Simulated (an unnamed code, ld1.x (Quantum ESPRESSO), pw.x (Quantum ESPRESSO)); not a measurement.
**Equation-of-state test of one ultrasoft potential (P)**

ld1.x (Quantum ESPRESSO) 7.5 input, shortened:

```
&input
   title='P', zed=15., rel=1, dft='PBE', iswitch=3,
   config='[Ne] 3s2 3p2.5 3d-2'
 /
 &inputp
   pseudotype=3, tm=.true., lloc=-2, rcloc=1.15,
   nlcc=.false.,
   which_augfun='PSQ', rmatch_augfun=1.40
 /
5
3S  1  0   2.00   0.00  1.35  1.75  0.0
3S  1  0   0.00  -1.00  1.35  1.75  0.0
3P  2  1   2.50   0.00  1.20  2.22  0.0
3P  2  1   0.00   0.10  1.20  2.22  0.0
3D  3  2  -2.00   0.25  1.25  1.70  0.0
 &test
   configts(1)='3s2 3p2.5'
 /
```

Atomic tests: cutoffs needed: 12 Ry and 15 Ry (the cutoffs (Ry, on a coarse ladder) from which the occupation-weighted sum of valence levels, in a spherical-Bessel basis at the reference potential, stays within 10 and 1 mRy of its value at 400 Ry); ghost test: no extra level below or beside the all-electron valence levels (s, p, d, f tested) (spherical-Bessel basis up to 400 Ry, 20 bohr box); largest excitation error: +130 meV (all-electron minus pseudo) for 3s1 3p0, out of 7 test configurations.

Crystal test: fcc P in pw.x 7.5, no spin, 14³ k-points, Fermi–Dirac smearing 0.01 Ry, cutoffs 40/320 Ry. The reference is all-electron LAPW (unnamed code) with the same functional, mesh and smearing; V0 and B0 come from Birch–Murnaghan fits to the pressures at five volumes. Errors are pseudo minus all-electron; Δ is the rms difference of the E(V) curves that follow from these fits, minima aligned, over ±6 % about the mean V0. Mesh and smearing are coarse, so the numbers serve the comparison and aren't converged zero-temperature values; the lattice is a test structure that the element need not adopt.

```tsv
V (Å³/atom)	P all-electron (GPa)	P pseudo (GPa)
14.029	3.66	3.99
14.398	1.11	1.40
14.767	-1.13	-0.87
15.136	-3.12	-2.89
15.505	-4.89	-4.70
```

All-electron: a0 = 3.878 Å (V0 = 14.58 Å³/atom), B0 = 88.9 GPa.

Pseudopotential: mean pressure error (GPa): +0.26; a0 (Å): 3.882; a0 error (%): +0.10; B0 error (%): +0.3; Δ (meV/atom): 0.9.

At the middle volume, how do free energy and pressure move when the wave cutoff is lowered (ecutrho held at 320 Ry)?

```
cutoff (Ry)  shift of F (meV/atom)  shift of P (GPa)
         18                  +26.6             -0.04
         24                   +7.2             -0.17
         32                   +0.8             -0.01
```

Input at the middle volume:

```
&control
  calculation='scf', prefix='x', pseudo_dir='./', outdir='./tmp', tstress=.true., disk_io='low'
/
&system
  ibrav=0, nat=1, ntyp=1, ecutwfc=40, ecutrho=320, nbnd=9,
  occupations='smearing', smearing='fd', degauss=0.01
/
&electrons
  conv_thr=1e-09, mixing_beta=0.4, electron_maxstep=70
/
ATOMIC_SPECIES
P 1.0 P.UPF
CELL_PARAMETERS angstrom
  0.00000000 1.94724573 1.94724573
  1.94724573 0.00000000 1.94724573
  1.94724573 1.94724573 0.00000000
ATOMIC_POSITIONS crystal
P 0.0000 0.0000 0.0000
K_POINTS automatic
14 14 14 0 0 0
```

```bash
pw.x < P.scf.in > P.scf.out
```

Lines of the output:

```
Message from routine setup:
     using ibrav=0 with symmetry is DISCOURAGED, use correct ibrav instead
     lattice parameter (alat)  =       5.2040  a.u.
     unit-cell volume          =      99.6527 (a.u.)^3
     number of electrons       =         5.00
     number of Kohn-Sham states=            9
     kinetic-energy cutoff     =      40.0000  Ry
     charge density cutoff     =     320.0000  Ry
     scf convergence threshold =      1.0E-09
     Exchange-correlation= PBE
     number of k points=   104  Fermi-Dirac smearing, width (Ry)=  0.0100
     iteration #  1     ecut=    40.00 Ry     beta= 0.40
     total energy              =     -13.14520821 Ry
     estimated scf accuracy    <       0.01641531 Ry
     iteration #  2     ecut=    40.00 Ry     beta= 0.40
     total energy              =     -13.14367286 Ry
     estimated scf accuracy    <       0.00443285 Ry
     iteration #  3     ecut=    40.00 Ry     beta= 0.40
     total energy              =     -13.14397551 Ry
     estimated scf accuracy    <       0.00000550 Ry
     iteration #  4     ecut=    40.00 Ry     beta= 0.40
     total energy              =     -13.14398037 Ry
     estimated scf accuracy    <       0.00000038 Ry
     iteration #  5     ecut=    40.00 Ry     beta= 0.40
     total energy              =     -13.14398042 Ry
     estimated scf accuracy    <       0.00000011 Ry
     iteration #  6     ecut=    40.00 Ry     beta= 0.40
     total energy              =     -13.14398043 Ry
     estimated scf accuracy    <          1.5E-09 Ry
     iteration #  7     ecut=    40.00 Ry     beta= 0.40
     the Fermi energy is    10.9040 ev
!    total energy              =     -13.14398043 Ry
     estimated scf accuracy    <          2.7E-11 Ry
     smearing contrib. (-TS)   =      -0.00287889 Ry
     The total energy is F=E-TS. E is the sum of the following terms:
     one-electron contribution =       5.54271749 Ry
     hartree contribution      =       0.23073939 Ry
     xc contribution           =      -3.33996704 Ry
     ewald contribution        =     -15.57459138 Ry
     convergence has been achieved in   7 iterations
          total   stress  (Ry/bohr**3)                   (kbar)     P=       -8.72
```

The run at the middle volume (104 k-points, 7 iterations) took about 6.7 s on one core of a shared host (Neoverse-V1, 32 threads, 247 GiB, load 10).
